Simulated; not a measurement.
Reading a calculation: GdBr₃ (BiF3-type structure)

Level of theory: DFT, PBE, scalar-relativistic, collinear spin; plane waves to 420 eV with PAW datasets, Γ-centred 10×10×10 mesh, 0.05 eV Gaussian smearing; PAW files: the program's generated set soft_2.

This is a trial structure; measured cells of the compound in the Crystallography Open Database are in space group C2/m.

The relaxed structure (symmetry read at 0.01 Å). The structure is cubic, space group Fm-3m (No. 225). Conventional cell: a = 7.457 Å, b = 7.457 Å, c = 7.457 Å, α = 90.00°, β = 90.00°, γ = 90.00°. Around Gd (site symmetry m-3m) lie 8 Br at 3.23 Å. Br (site symmetry m-3m) has 8 Br at 3.23 Å as nearest neighbours. Br (site symmetry -43m) is surrounded by 4 Gd at 3.23 Å and 4 Br at 3.23 Å. (Neighbours are counted to 15 % beyond the shortest distance.)

Should it be a metal or an insulator?

Formal charges Gd³⁺, Br⁻ leave Gd³⁺ with an open 4f⁷ shell. A part-filled shell gives a gap only if something splits it: here on each such atom exchange fills one spin channel and leaves the other empty, so the half-filled shell acts almost as a closed one, and the gap is 0.41 eV.

What kind of gap is it?

It is indirect by only 0.03 eV, as good as direct: 0.41 eV. Within 0.6 eV of the edges the projected states are 89 % Br 4p at the top of the valence band and 97 % Gd 4f at the bottom of the conduction band. Without a U the empty f levels lie too low, so this edge is partly the functional's doing; with a U it could pass to the Gd d band and the gap widen.

What moment should the f shell carry?

Hund's first rule gives Gd³⁺ with 7 f electrons 7 unpaired spins, a spin moment of 7 μB; the run has 6.86 μB on Gd (atomic spheres) and 7.22 f electrons on orthogonalised orbitals. The moment is close to the ion's, so in this run the shell is localised and nearly fully polarised.

How ionic is it?

Bader charges against formal ones: Gd +1.95 (+3), Br −0.65 (−1). The cations give up 65 % of the formal charge; Bader charges stay under formal ones because the anions' density reaches into the cations' basins.

How stiff is it, in energy terms?

B0·V0 = 47.2 GPa × 25.88 Å³ = 7.63 eV/atom sets the scale: near the minimum ΔE ≈ ½ B0 V0 x², with x = V/V0 − 1, and a pressure of 0.5 GPa squeezes the volume by about 1 %. At the ends of the curve: x = −5.4 % predicts 11.0 meV/atom and the run gives 12.2; x = +10.2 % predicts 39.3 meV/atom and the run gives 32.6. The lopsidedness is anharmonic: atoms resist being pushed together more than being pulled apart.

All results together:

```
Volume                                                : 25.92 Å³/atom
Band gap                                              : 0.41 eV
Smallest direct gap                                   : 0.44 eV (over both spins)
Magnetic state                                        : ferromagnetic
Site spin moments                                     : Gd 6.86; Br 0.06 μB
Spin moment of the cell                               : 7.00 μB
Bader charges                                         : Gd 1.95; Br -0.60, -0.68 e
f electrons (orthogonalised atomic orbitals)          : Gd 7.22
Formation energy from the elements (0 K, uncorrected) : -1.33 eV/atom
Bulk modulus (Birch–Murnaghan)                        : 47 GPa
Pressure derivative B0′                               : 4.8
Elastically stable                                    : no (eigenvalue of -3.6 GPa)
```

Semilocal functionals without a U place occupied f levels too high and empty ones too low, so gaps that touch them come out too small. Spin–orbit coupling, which matters for such heavy elements, is left out. The run wasn't fully tested for a lower electronic state. Site moments are of spin, integrated over atomic spheres. The moments were started parallel, and the real magnetic order may be another.

Time and hardware: 9 of the runs behind this (inputs of 4 atoms) took 15 s to 4.3 min of wall time each (median 17 s), on 2 threads of Arm Neoverse V1. Of these: PBE single point (7 runs), 15 to 20 s each; PBE elastic-constant run, 4.3 min. Launch command: `dft run input.yaml --threads 2 --pin off --max-ram 2662MiB --backend cpu --events-out ev --progress --plain --runs-dir out`. The times give a sense of scale, and aren't a controlled comparison. The hosts were shared, so the times are rough. The program was a development build.
